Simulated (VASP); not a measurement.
# Al₈N₇: saddle point by the improved dimer method

Al₈N₇, defect, 15 atoms in the cell. PBE, improved dimer method; PAW potentials Al, N (PBE set).

Path: a N atom hops into a neighbouring N vacancy; Atoms free in the vibrations (from 0): 0, 2, 3, 5, 11.

## Input

INCAR.step1:
```
SYSTEM = Al8N7
PREC = Accurate
ENCUT = 400
EDIFF = 1E-7
ISMEAR = 0
SIGMA = 0.05
LREAL = .False.
LASPH = .True.
NELM = 100
ALGO = Normal
LWAVE = .False.
LCHARG = .False.
ISYM = 0
KPAR = 8
IBRION = 2
NSW = 100
ISIF = 2
EDIFFG = -0.005
POTIM = 0.5
```

INCAR.step2, as INCAR.step1 but for:
```
- EDIFF = 1E-7
- EDIFFG = -0.005
+ EDIFF = 1E-6
+ EDIFFG = -0.02
```

INCAR.step3, as INCAR.step2 but for:
```
- IBRION = 2
- NSW = 100
- ISIF = 2
- POTIM = 0.5
+ IBRION = 44
+ NSW = 300
```

INCAR.step4, as INCAR.step3 but for:
```
- EDIFF = 1E-6
- IBRION = 44
- NSW = 300
- EDIFFG = -0.02
+ EDIFF = 1E-7
+ IBRION = 5
+ NFREE = 2
+ POTIM = 0.015
+ NSW = 1
```

KPOINTS:
```
k-points
0
Gamma
  5 5 5
```

POSCAR.step1:
```
Al8N7
1.0
   -4.6695000000      2.6959370820      4.9810000000
    4.6695000000     -2.6959370820      4.9810000000
    1.5565000000      2.6959370820     -4.9810000000
Al N
8 7
Direct
    0.4166666666      0.5833333334      0.5000000000
    0.9166666666      0.0833333333      0.5000000000
    0.9166666666      0.5833333333      0.0000000000
    0.4166666666      0.0833333333      0.0000000000
    0.3333333334      0.1666666667      0.5000000000
    0.8333333334      0.6666666667      0.5000000000
    0.8333333334      0.1666666667      0.0000000000
    0.3333333334      0.6666666667      0.0000000000
    0.1066666667      0.2733333334      0.5000000000
    0.1066666667      0.7733333334      0.0000000000
    0.6066666667      0.2733333333      0.0000000000
    0.5233333334      0.3566666667      0.5000000000
    0.0233333333      0.8566666667      0.5000000000
    0.0233333334      0.3566666667      0.0000000000
    0.5233333333      0.8566666667      0.0000000000
```

POSCAR.step2:
```
Al8N7
1.0
   -4.6695000000      2.6959370820      4.9810000000
    4.6695000000     -2.6959370820      4.9810000000
    1.5565000000      2.6959370820     -4.9810000000
Al N
8 7
Direct
    0.4166666666      0.5833333334      0.5000000000
    0.9166666666      0.0833333333      0.5000000000
    0.9166666666      0.5833333333      0.0000000000
    0.4166666666      0.0833333333      0.0000000000
    0.3333333334      0.1666666667      0.5000000000
    0.8333333334      0.6666666667      0.5000000000
    0.8333333334      0.1666666667      0.0000000000
    0.3333333334      0.6666666667      0.0000000000
    0.1066666667      0.2733333334      0.5000000000
    0.1066666667      0.7733333334      0.0000000000
    0.6066666667      0.2733333333      0.0000000000
    0.6066666666      0.7733333334      0.5000000000
    0.0233333333      0.8566666667      0.5000000000
    0.0233333334      0.3566666667      0.0000000000
    0.5233333333      0.8566666667      0.0000000000
```

POSCAR.step3:
```
Al8N7                                   
1.0
   -4.6695000000      2.6959370820      4.9810000000
    4.6695000000     -2.6959370820      4.9810000000
    1.5565000000      2.6959370820     -4.9810000000
Al N
8 7
Direct
    0.3468715926      0.5771448811      0.4917168446
    0.9137052307      0.0667676787      0.4962826715
    0.9173041601      0.5616368702      0.0009425127
    0.4106078591      0.0724444998      1.0029915255
    0.3297727795      0.1547640388      0.4954791815
    0.8576694736      0.6567443609      0.5011656760
    0.8231685119      0.1426840910      0.9903107366
    0.3361172381      0.6556909504      0.0186044183
    0.1081223356      0.2603559781      0.4989892004
    0.1209419446      0.7679172649      0.0134370980
    0.6047210471      0.2503335503      0.9806289540
    0.5857595305      0.5568597360      0.5098386980
    0.0250896490      0.8407617707      0.4933400093
    0.0004760806      0.3222305376      0.9634900146
    0.5265401954      0.8550608934      0.0251565868

   -0.0464732522      0.0268305513     -0.0785241246
   -0.0342418290      0.0197696976     -0.0511674912
   -0.0365182998      0.0074344436     -0.0635256587
   -0.0246950480      0.0279085634     -0.0635239658
   -0.0383442380      0.0221383073     -0.0463247351
   -0.0423987597      0.0244800839     -0.0501486323
   -0.0270827670      0.0235803950     -0.0497072521
   -0.0339608273      0.0116610035     -0.0497042270
   -0.0350176938      0.0202217352     -0.0473255574
   -0.0367996822      0.0171529615     -0.0557842345
   -0.0332532781      0.0232941559     -0.0557810818
    0.4932806464     -0.2848005741      0.7792960032
   -0.0343666943      0.0198407748     -0.0528368679
   -0.0353531261      0.0197441361     -0.0574723872
   -0.0347751511      0.0207437648     -0.0574697877
```

POSCAR.step4:
```
Al8N7
1.0
   -4.6695000000      2.6959370820      4.9810000000
    4.6695000000     -2.6959370820      4.9810000000
    1.5565000000      2.6959370820     -4.9810000000
Al N
8 7
Selective dynamics
Direct
    0.3605152637      0.5483418822      0.4976515239  T T T
    0.9070489998      0.0757431694      0.4980987479  F F F
    0.8857725542      0.5749800047      0.9690944346  T T T
    0.4143506023      0.1024759892      0.0268327337  T T T
    0.3416541259      0.1446598114      0.4987996022  F F F
    0.8485711778      0.6307733138      0.4989652451  T T T
    0.8143651918      0.1177541534      0.9558187675  F F F
    0.3572895685      0.6608337354      0.0406636905  F F F
    0.1154312215      0.2614937278      0.4990083545  F F F
    0.1269868621      0.7554695153      0.0168060855  F F F
    0.6085347770      0.2377573050      0.9816841182  F F F
    0.6054733871      0.5787200840      0.5050601769  T T T
    0.0107989986      0.8473701839      0.4981165173  F F F
    0.9961699607      0.3438011662      0.9804701719  F F F
    0.5139049375      0.8612230604      0.0153039581  F F F
```

POSCAR.step5:
```
Al8N7
1.0
   -4.6695000000      2.6959370820      4.9810000000
    4.6695000000     -2.6959370820      4.9810000000
    1.5565000000      2.6959370820     -4.9810000000
Al N
8 7
Selective dynamics
Direct
    0.4203359438      0.5878540998      0.5000006798  T T T
    0.9167323728      0.0818035611      0.5000000337  F F F
    0.9175858315      0.5841353156      0.0021920857  T T T
    0.4153943724      0.0819442285      0.9978113978  T T T
    0.3336781917      0.1680011250      0.5000006598  F F F
    0.8277905614      0.6672437308      0.4999994989  T T T
    0.8282208734      0.1586804185      0.9913652366  F F F
    0.3368574586      0.6673154902      0.0086377270  F F F
    0.1069123753      0.2727887592      0.4999975722  F F F
    0.1073343086      0.7752423799      0.0018875074  F F F
    0.6054440856      0.2733520983      0.9981089255  F F F
    0.5255365631      0.3595352091      0.5000024105  T T T
    0.0221578453      0.8556373942      0.4999990766  F F F
    0.0240559769      0.3559462245      0.9987578734  F F F
    0.5252965731      0.8571866324      0.0012393152  F F F
```

Commands (each step's output is kept before the next begins):
```
cat potpaw_PBE.64/Al/POTCAR potpaw_PBE.64/N/POTCAR > POTCAR
cp INCAR.step1 INCAR
cp POSCAR.step1 POSCAR
mpirun -np 8 vasp_std > vasp.out
cp INCAR.step2 INCAR
cp POSCAR.step2 POSCAR
mpirun -np 8 vasp_std > vasp.out
# the block under the positions in POSCAR is the starting axis: the straight line between the two relaxed ends
cp INCAR.step3 INCAR
cp POSCAR.step3 POSCAR
mpirun -np 8 vasp_std > vasp.out
# POSCAR: the saddle point
cp INCAR.step4 INCAR
cp POSCAR.step4 POSCAR
mpirun -np 8 vasp_std > vasp.out
# POSCAR: the relaxed minimum
cp POSCAR.step5 POSCAR
mpirun -np 8 vasp_std > vasp.out
```

## Result

- Barrier (eV): 3.975
- Barrier with zero-point energies (eV): 3.916
- Imaginary frequency (cm⁻¹): 347
- Imaginary modes at the saddle: 1
- Attempt frequency (THz): 117.0
- Force evaluations of the dimer: 93
- Largest force left (eV/Å): 0.0139

Vibrations (cm⁻¹; a negative value is imaginary):

| Mode | Minimum | Saddle |
|---|---|---|
| 1 | 674 | 1010 |
| 2 | 664 | 560 |
| 3 | 622 | 513 |
| 4 | 514 | 468 |
| 5 | 475 | 458 |
| 6 | 468 | 397 |
| 7 | 452 | 382 |
| 8 | 432 | 367 |
| 9 | 404 | 364 |
| 10 | 385 | 316 |
| 11 | 377 | 286 |
| 12 | 331 | 239 |
| 13 | 307 | 164 |
| 14 | 297 | 152 |
| 15 | 241 | -347 |

Harmonic rate, classical:

| Temperature (K) | Jumps per second |
|---|---|
| 300 | 1.9e-53 |
| 600 | 4.7e-20 |
| 900 | 6.4e-09 |

The cell is AlN (16 atoms) with one N atom missing.

Limits: the run has no spin polarisation, which an open-shell defect would need; the cell holds 15 atoms, so the vacancy or interstitial meets its own images and the barrier isn't that of a lone defect; the attempt frequency counts five atoms alone, the hopping one and four around it, while all others are held.

VASP 6.6.1 took 3158 s on 8 cores (Intel Xeon Platinum 8488C (Sapphire Rapids)), a shared host.
